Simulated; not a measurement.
One element of this relaxed crystal is hidden as X:

```
cell (Å)
  0.000 2.789 2.789
  2.789 0.000 2.789
  2.789 2.789 0.000
  X 0.7500 0.7500 0.7500
  X 0.2500 0.2500 0.2500
  S 0.0000 0.0000 0.0000
```

All-electron LAPW under PBE, scalar-relativistic and without spin polarisation, finds it within 0.05 GPa of zero pressure, with a formation energy of -0.06 eV/atom from the elements, no gap. The structure needn't be the ground state.

Problem. Which element is X?

Solution. Cu, which makes the crystal Cu₂S. Neighbours weren't tried against these numbers.

Timing: of two timed runs behind this, the shorter took 3 s of wall time and the longer 24 s, on one thread of Intel Xeon Platinum 8488C (Sapphire Rapids). Shared hosts; development build.
